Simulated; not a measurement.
## Calculated gradients around a point defect for SO2 with phosphorus replacing S

Defect: phosphorus replacing S, cell charge +1, 48 atoms; a supercell of SO2 (space group Aea2) built from a COD entry, with the ions relaxed around the defect (PBE).

```cif
data_PS15O32
_symmetry_space_group_name_H-M 'C2'
_symmetry_Int_Tables_number 5
_cell_length_a 11.8800
_cell_length_b 12.2800
_cell_length_c 12.1400
_cell_angle_alpha 90.000
_cell_angle_beta 90.000
_cell_angle_gamma 90.000
loop_
_atom_site_label
_atom_site_type_symbol
_atom_site_symmetry_multiplicity
_atom_site_Wyckoff_symbol
_atom_site_fract_x
_atom_site_fract_y
_atom_site_fract_z
P P 2 a 0.0000 0.0670 0.0000
S2 S 4 c 0.7014 0.7210 0.9784
S4 S 2 a 0.0000 0.5163 0.0000
S5 S 2 b 0.0000 0.9644 0.5000
S6 S 4 c 0.7439 0.7495 0.4845
S8 S 2 b 0.0000 0.5294 0.5000
S9 S 4 c 0.0458 0.7509 0.7829
S10 S 4 c 0.7607 0.4885 0.7402
S11 S 4 c 0.2752 0.4732 0.7729
S12 S 4 c 0.0180 0.2687 0.7094
O17 O 4 c 0.7719 0.6409 0.9271
O18 O 4 c 0.5392 0.5201 0.8958
O19 O 4 c 0.0929 0.4547 0.9530
O20 O 4 c 0.9025 0.1723 0.9634
O21 O 4 c 0.8281 0.6910 0.4205
O22 O 4 c 0.5731 0.4026 0.4267
O23 O 4 c 0.0795 0.4663 0.4345
O24 O 4 c 0.8058 0.1903 0.4231
O33 O 4 c 0.1403 0.7492 0.8600
O34 O 4 c 0.8375 0.4159 0.7984
O35 O 4 c 0.3194 0.3771 0.8282
O36 O 4 c 0.0833 0.2575 0.8107
O37 O 4 c 0.0182 0.6506 0.2284
O38 O 4 c 0.8069 0.4573 0.3143
O39 O 4 c 0.3230 0.4376 0.3307
O40 O 4 c 0.0611 0.1822 0.3174
```

One atom of each set is listed; the run and its k-mesh use a cell of 48 atoms with edges of 12.14, 8.54, 8.54 Å.

All values are calculated (DFT, r2SCAN, plane waves and PAW, scalar-relativistic, 500 eV cutoff, Γ-centred 2×2×2 k-points, Fermi–Dirac smearing 0.01 eV, cell charge +1), not measured.

V_zz is the principal component of the electric field gradient with the largest magnitude, η = (V_xx − V_yy)/V_zz and C_Q = eQV_zz/h.

Moments used: Q(17O) = -25.58 mb; Q(33S) = -69.40 mb. A dash for C_Q marks nuclei without such a moment.

The last gradient column comes from a run on the pure host: its own cell of 6 atoms at the same lattice, r2SCAN, 6×8×8 k-points, ions relaxed with PBE. Small differences can come from the two k-meshes. The host run has forces up to 0.8 eV/Å, so its positions are off equilibrium and its gradients hang on them.

(1) What gradients do the nuclei at and around the defect feel?

Answers

(1) The run is not spin-polarised.

| site | atoms alike | distance (Å) | to the next image (Å) | V_zz (10²¹ V/m²) | η | C_Q (MHz) | V_zz (η) in the pure host |
| --- | --- | --- | --- | --- | --- | --- | --- |
| P | 1 | 0.00 | 8.54 | -14.92 | 0.14 | – | S -16.21 (0.63) |
| O18 | 2 | 1.47 | 7.91 | 8.10 | 0.27 | -5.01 | -11.52 (0.07) |
| O20 | 2 | 1.79 | 6.82 | 12.52 | 0.69 | -7.75 | -11.52 (0.07) |
| S2 | 2 | 3.06 | 5.54 | -19.85 | 0.30 | 33.3 | -16.21 (0.63) |
| O36 | 2 | 3.42 | 6.65 | -12.21 | 0.26 | 7.55 | -11.52 (0.07) |
| O17 | 2 | 3.47 | 5.96 | -11.99 | 0.20 | 7.41 | -11.52 (0.07) |
| O35 | 2 | 3.79 | 5.77 | -11.90 | 0.08 | 7.36 | -11.52 (0.07) |
| S11 | 2 | 4.01 | 6.57 | -15.71 | 0.64 | 26.4 | -16.21 (0.63) |
| O40 | 2 | 4.17 | 8.02 | -10.96 | 0.07 | 6.78 | -11.52 (0.07) |
| S12 | 2 | 4.32 | 7.66 | -16.14 | 0.63 | 27.1 | -16.21 (0.63) |
| S9 | 2 | 4.72 | 6.42 | -16.20 | 0.62 | 27.2 | -16.21 (0.63) |
| O23 | 2 | 7.26 | 7.37 | -11.33 | 0.05 | 7.01 | -11.52 (0.07) |
| S8 | 1 | 8.31 | 8.31 | -16.40 | 0.61 | 27.5 | -16.21 (0.63) |

The nearest sites are listed, then the nearest (where missing) and the farthest of each element, and those where the tensor moves most: 13 of 26 sites, with |V_zz| up to 16.32 on the others.

Against the pure host, among the host's own atoms, the gradient tensor moves most on S12 at 4.32 Å, by 15.65 along its most changed direction (V_zz from -16.21 to -16.14); on S8, the farthest listed (8.31 Å), it moves by 0.58. On O18 and O20 the largest value lies along another axis than in the host, so the two V_zz can't be compared directly.

The impurity has 4 O at 1.47–1.79 Å. It stands 0.8 Å off the host's site.

The defect repeats with the cell of 48 atoms, so it feels its images. O23 and S8 lie about as near to a second image as to the first, so V_zz and η there (zeros too) aren't those beside a lone defect. The relaxation keeps the site symmetry 2 of the start, so the impurity can move only along its axis; a start off the site could end lower. A uniform background compensates the cell's charge. At these positions the forces reach 1.0 eV/Å with r2SCAN.

Hardware: 4 threads of Intel Xeon Platinum 8259CL CPU @ 2.50GHz (Skylake/Cascade Lake) (x86_64; 44 cores open to the job, memory cap 8.0 GiB, no GPU), a shared host with a load of 0.6 a core. Wall time 76 s, CPU time 4.8 min, peak memory 5.7 GiB.
